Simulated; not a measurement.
Re, fcc: geometry optimisation

Computed with an electronic-structure code, DFT, LDA (PW92), plane waves (420 eV) with PAW, scalar-relativistic. (PAW data from PBE, frozen cores regenerated.)

k-point mesh 14×14×14, Fermi-Dirac smearing 0.1 eV, no spin polarisation. Cell and atoms relax.

Starting structure:

```yaml
crystal:
  lattice:
    - [0.0, 1.9449117208, 1.9449117208]
    - [1.9449117208, 0.0, 1.9449117208]
    - [1.9449117208, 1.9449117208, 0.0]
  atoms:
    - { symbol: Re, position: [0.0, 0.0, 0.0] }
hamiltonian:
  xc: lda
  pseudopotentials:
    kind: paw
    paw:
      Re: "pseudopotentials/Re.paw"
basis:
  ecutwfc: 420
  fft_grid_basis: typed
kpoints:
  mp_grid: { grid: [14, 14, 14], shift: [0, 0, 0] }
magnetization:
  spin_polarized: false
scf:
  occupations: { method: fermi_dirac, width: 0.1 }
relax:
  max_steps: 60
  f_tol: 0.01
  cell: {}
output:
  write_density: true
  write_potential: true
  elf: true
  volumetric_format: npy
```

Q: The pressure at the start is -8.7 GPa. By how much does the volume change?

A: From 14.71 to 14.38 Å³ per atom, -2.3 %. The final cell has a = 3.860 Å.

Q: How much energy does the relaxation gain?

A: 9.1 meV per atom.

Path of the relaxation (the plane waves are chosen anew near the end, which can shift the energy a little):

```
step  E − E(final) (meV/atom)  V (Å³/atom)  P (GPa)  max force (eV/Å)
   0                     9.15       14.714    -8.68             0.000
   1                    -0.15       14.412    -0.81             0.000
   2                    -0.24       14.382     0.03             0.000
   3                     0.00       14.382     0.02             0.000
```

Run time: the run behind this took 2.2 s of wall time on 2 threads of Arm Neoverse V2. The host was shared, and the program was a development build.
